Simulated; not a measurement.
The calculation used DFT PBE, scalar-relativistic, plane waves, PAW. Settings: cutoff 420 eV, Γ-centred meshes spaced at most about 0.3 Å⁻¹, and about 0.25 Å⁻¹ or finer for metals (2π included), Gaussian smearing. No spin polarisation.

These are static total energies at zero pressure.

**Question.** Which of these relaxed structures of Ga2N is the lowest in energy?
A.

```
Ga N
1.0
     3.66941    0.00000    0.00000
     0.00000    3.66941    0.00000
     0.00000    0.00000    3.14440
Ga N
2 1
Direct
  0.50000 0.00000 0.50000
  0.00000 0.50000 0.50000
  0.00000 0.00000 0.00000
```

B.

```
Ga N
1.0
     3.15594    0.00000    0.00000
    -1.57797    2.73313    0.00000
     0.00000    0.00000    4.49704
Ga N
2 1
Direct
  0.66667 0.33333 0.72881
  0.33333 0.66667 0.27119
  0.00000 0.00000 0.00000
```

**Answer.** B. The other, A, lies 0.60 eV/atom higher. Forms: B anti-cadmium iodide type, P-3m1; A P4/mmm. Counting N atoms around Ga (those within 1.25 times the shortest such distance or 1.15 times the sum of covalent radii; the shortest distance is added where it is long for a bond): B has Ga 3; A has Ga 4 from 2.4 Å. Both come from invented guesses. The lowest form computed isn't among them: it has space group C222 (No. 21), 14.0 Å³/atom and lies 103 meV/atom below the best shown. Even the lowest of the cells shown lies +0.14 eV/atom against the elements.

In P-3m1, P4/mmm an odd number of electrons in the primitive cell allows no gap without spin; a larger cell or a magnetic state could open one. Cells relaxed within their symmetry can be saddle points. Some candidate types were left out of the draw beforehand, so a known form may be missing.
